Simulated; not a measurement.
The calculation used DFT PBE, scalar-relativistic, plane waves, PAW. Cutoff 420 eV, Γ-centred meshes of about 0.25 Å⁻¹ or finer for metals and 0.3 Å⁻¹ for insulators (2π included), Gaussian smearing. No spin polarisation.

Relaxed structures of Na2GaCl3, with energies over the first row. Coordination counts Cl atoms around Ga and Na (those within 1.25 times the shortest such distance or 1.15 times the sum of covalent radii; a plus sign parts nearer from farther groups; the shortest distance is added where it is long for a bond).

```
#    form                        sites  V (Å³/atom)             coordination  ΔE (meV/atom)
1   P-4m2      Na 2g; Ga 1b; Cl 2g, 1a         28.6    Na 5, Ga 4 from 2.8 Å              0
2  P4/mmm      Na 2g; Ga 1a; Cl 2h, 1d         22.6    Na 8, Ga 8 from 3.2 Å             45
3    P4mm  Na 2c; Ga 1a; Cl 1a, 1a, 1b         43.0               Na 4, Ga 1             82
4  I4/mmm      Na 4d; Ga 2b; Cl 4e, 2a         32.0  Na 4, Ga 2+4 from 3.0 Å             88
```

A further structure, relaxed alike:

```cif
data_structure
_symmetry_space_group_name_H-M 'R-3m:H'
_symmetry_Int_Tables_number 166
_cell_length_a 7.9330
_cell_length_b 7.9330
_cell_length_c 11.9506
_cell_angle_alpha 90.000
_cell_angle_beta 90.000
_cell_angle_gamma 120.000
_cell_volume 651.31
loop_
_atom_site_label
_atom_site_type_symbol
_atom_site_symmetry_multiplicity
_atom_site_Wyckoff_symbol
_atom_site_fract_x
_atom_site_fract_y
_atom_site_fract_z
_atom_site_occupancy
Na1 Na 6 c 0.33333 0.66667 0.38871 1
Ga1 Ga 3 a 0.00000 0.00000 0.00000 1
Cl1 Cl 9 d 0.83333 0.16667 0.16667 1
```

Q: Where does it fall in the ranking, and at what energy?

A: It is the highest, 118 meV/atom above row 1, with space group R-3m (No. 166) and 36.2 Å³/atom. Counting Cl atoms around Ga and Na, this cell has Na 3, Ga 6 from 3.0 Å and row 1 has Na 5, Ga 4 from 2.8 Å. Na is surrounded by 3 Cl at 2.65 Å and 1 Ga at 3.32 Å; Ga is surrounded by 6 Cl at 3.04 Å and 2 Na at 3.32 Å; around Cl lie 2 Na at 2.65 Å and 2 Ga at 3.04 Å.

No dispersion correction is applied, so the spacing and binding between layers, chains or molecules are poorly described (P-4m2, P4mm), and this can change margins and order among such cells. With atoms moved at random, row 2 (by 96 meV/atom) and row 3 (by 155 meV/atom) fell into a lower structure. Row 1, row 4 and the further cell had no clear such test and can be saddle points.

Timing: 5 of the runs behind this (PBE cell relaxation; inputs of 6 atoms) took 26 s to 3 min of wall time each (median 40 s), on one thread of Arm Neoverse V1. Launch command: `dft run input.yaml --threads 1 --pin off --max-ram 2560MiB --backend cpu --events-out ev --progress --plain --runs-dir out`. The hosts were shared with other jobs. The program was a development build.
